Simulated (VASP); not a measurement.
# CdCl₂: screened Coulomb integrals of an active space by constrained RPA

CdCl₂, molecule in box, 3 atoms in the cell.

| Functional | Screened Coulomb integral, mean over all pairs of target states (eV) | Bare Coulomb integral, mean over all pairs (eV) | Time (s) |
|---|---|---|---|
| LDA | 5.75 | 7.85 | 221 |
| PBE | 5.71 | 7.77 | 332 |
| r2SCAN | 5.91 | 7.81 | 543 |
| PBE0 | 6.01 | 7.60 | 319 |
| HSE06 | 5.85 | 7.63 | 334 |

Limits: the molecule sits in a small periodic box, whose images bear on all the integrals, and no larger one was tried; rows 4, 5: bands 12 and 13 have equal energies, and equal levels are mixed arbitrarily, so single integrals with them aren't fixed.

## Input of the first row

INCAR.step1:
```
ENCUT = 350 ; PREC = Accurate
ISMEAR = -1 ; SIGMA = 0.02
LASPH = T ; EDIFF = 1E-7
GGA = CA ; ALGO = Normal
NELM = 150 ; LWAVE = T
LCHARG = F
```

INCAR.step2, as INCAR.step1 but for:
```
- ALGO = Normal
- NELM = 150
+ ALGO = Exact
+ NELM = 1
+ NBANDS = 133
+ LOPTICS = T
```

INCAR.step3:
```
ENCUT = 350 ; PREC = Accurate
ISMEAR = -1 ; SIGMA = 0.02
LASPH = T ; GGA = CA
ALGO = CRPA ; NBANDS = 136
ENCUTGW = 90 ; PRECFOCK = Fast
LOCALIZED_BASIS = BLOCH ; LWAVE = F
LCHARG = F ; NCRPA_BANDS = 12 13 14
NTARGET_STATES = 12 13 14
```

KPOINTS:
```
k-points
0
Gamma
  1 1 1
```

POSCAR:
```
CdCl2
1.0
    8.0600000000      0.0000000000      0.0000000000
    0.0000000000      7.7000000000      0.0000000000
    0.0000000000      0.0000000000      6.9600000000
Cl Cd
2 1
Direct
    0.6900062100      0.6754220800      0.6405028700
    0.3099937900      0.3245779200      0.3594971300
    0.4999689800      0.5000454600      0.4999856300
```

Commands (each step's output is kept before the next begins):
```
cat potpaw_LDA.64/Cl_GW/POTCAR potpaw_LDA.64/Cd_GW/POTCAR > POTCAR
cp INCAR.step1 INCAR
mpirun -np 4 vasp_std > vasp.out
cp INCAR.step2 INCAR
mpirun -np 4 vasp_std > vasp.out
cp INCAR.step3 INCAR
mpirun -np 4 vasp_std > vasp.out
```

Changes of the last row against the first:
```
(all steps)
- GGA = CA
+ GGA = PE
+ LHFCALC = True
+ HFSCREEN = 0.2
- cat potpaw_LDA.64/Cl_GW/POTCAR potpaw_LDA.64/Cd_GW/POTCAR > POTCAR
+ cat potpaw_PBE.64/Cl_GW/POTCAR potpaw_PBE.64/Cd_GW/POTCAR > POTCAR
```

VASP 6.6.1 took 221 s on 4 cores (Intel Xeon Platinum 8488C (Sapphire Rapids)), a shared host.
